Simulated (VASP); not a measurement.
Here is a VASP 6.6.1 calculation.

The input INCAR:

```
PREC = Accurate ; ENCUT = 520
EDIFF = 1E-7 ; ISMEAR = -1
SIGMA = 0.03 ; LREAL = False
LASPH = True ; NELM = 100
ALGO = Normal ; ISIF = 2
LWAVE = False ; LCHARG = True
GGA = PE ; LELF = True
LVHAR = True ; NBANDS = 16
```

The input KPOINTS:

```
regular mesh
0
Gamma
  9 9 5
```

File POSCAR:

```
BeTe
1.0
    3.9906971614      0.0000000000      0.0000000000
   -1.9953485807      3.4560451206      0.0000000000
    0.0000000000      0.0000000000      6.5856743280
Be Te
2 2
Direct
    0.3333333333      0.6666666667      0.0012059865
    0.6666666667      0.3333333333      0.5012059865
    0.3333333333      0.6666666667      0.3747940135
    0.6666666667      0.3333333333      0.8747940135
```

Potentials or basis: VASP PAW PBE potentials, release 64 (Be, Te).

Run with:

```console
$ cat potpaw_PBE.64/Be/POTCAR potpaw_PBE.64/Te/POTCAR > POTCAR
$ mpirun -np 1 vasp_std > vasp.out
```

Problem. Estimate the pressure.

Solution. 0.1 GPa.

Problem. What does it give for the largest force?

Solution. 0.004 eV/Å.

Forces in eV/Å, atoms in the order of the input:
```
Be   0.000  0.000 -0.004
Be   0.000  0.000 -0.004
Te   0.000  0.000  0.004
Te   0.000  0.000  0.004
```

Timing: the PBE single point behind this (4 atoms in its input) took 30 s of wall time on one MPI rank of AMD EPYC 9R45 (Zen 5). The host was shared with other jobs, which can slow a run.
